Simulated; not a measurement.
An added Mg started as a split pair with a Ga atom in zincblende GaSb, 65 atoms, charge +2

All numbers come from an electronic-structure code (PAW, plane waves, no spin–orbit coupling) at the single k point (¼, ¼, ¼) without its symmetry partners. The atoms were relaxed with PBEsol in a fixed cell; other functionals are single points on those atoms unless said otherwise. The valence top and gap of the host come from its small cell on a dense mesh, with the band extrema sought between the mesh points, lined up by the mean potential, PBEsol gap 0.00 eV, r²SCAN gap 0.48 eV. The charge correction uses an assumed dielectric constant of 15.7.

Cell: a = 12.227 Å, b = 12.227 Å, c = 12.227 Å, α = 90.00°, β = 90.00°, γ = 90.00°.

Nearest atoms after relaxation, from the placed atom (for vacancies from the middle of the vacant sites): Ga at 2.79 Å, Ga at 2.79 Å, Ga at 2.79 Å, Ga at 2.81 Å, Sb at 3.08 Å, Sb at 3.08 Å, Sb at 3.08 Å, Sb at 3.08 Å.

Chemical potentials μ are those of reference phases of the elements at zero temperature by the same functional (the usual solids, diamond for C, grey Sn, and the molecules H2, N2, O2, F2, Cl2, Br2 and S8).

```tsv
functional	E(defect) − E(host) − Σ nμ + q·E_VBM (eV)	monopole (eV)	alignment (eV)	formation energy at E_F = VBM (eV)	moment (μB)	wall time, shared host
PBEsol	0.08	0.43	0.10	0.61	0 (no spin)	21 s on NVIDIA H100 (relaxation)
r²SCAN	0.07	0.43	0.11	0.61	0 (no spin)	10 s on NVIDIA H100
```

**Question.** How does the monopole term follow by hand for this cubic cell?

**Answer.** q²·α·e²/(4πε₀)/(2εL) with the Madelung constant α = 2.837 and e²/4πε₀ = 14.40 eV·Å: 4 × 2.837 × 14.40 / (2 × 15.7 × 12.227) = 0.43 eV.

r²SCAN one-electron levels near the gap (the ten most localised at most), from the host's valence top, not corrected for the charge's images:

```
level (eV)  spin  filling  atoms sharing it  element of the atom with most weight
     -0.23  both     2.00              58.5                                spread
     -0.23  both     2.00              58.5                                spread
      0.78  both     0.00              52.3                                spread
```

All elements are taken at their own reference at once; growth conditions shift these energies, within the limits that competing phases set.

One k point and a cell of this size can leave errors of several tenths of an eV in such numbers.

The relaxed distances suggest that the split pair did not survive. Four Ga atoms lie almost equally far from Mg, at 2.79 to 2.81 Å, with no single close Ga partner, and Mg probably sits as an interstitial ion held mainly by electrostatics and polarisation. This fits its electropositive character: giving up both 3s electrons leaves a closed-shell Mg²⁺ core with little drive to form directional bonds. The r²SCAN levels agree, since the empty state at 0.78 eV lies above the host gap and is spread over most of the cell, as expected of a conduction-band state rather than a Mg-centred trap.

Both functionals give 0.61 eV, but most of this is the electrostatic correction, so their agreement says little about its absolute accuracy. PBEsol's vanishing gap contradicts the known semiconducting nature of GaSb and reflects the usual gap underestimation of semilocal functionals. The energy of this charge state rises with the Fermi level, so the donor is favoured most in p-type material. Whether it compensates Mg acceptors there depends on the energy of Mg on the Ga site, which is not computed.
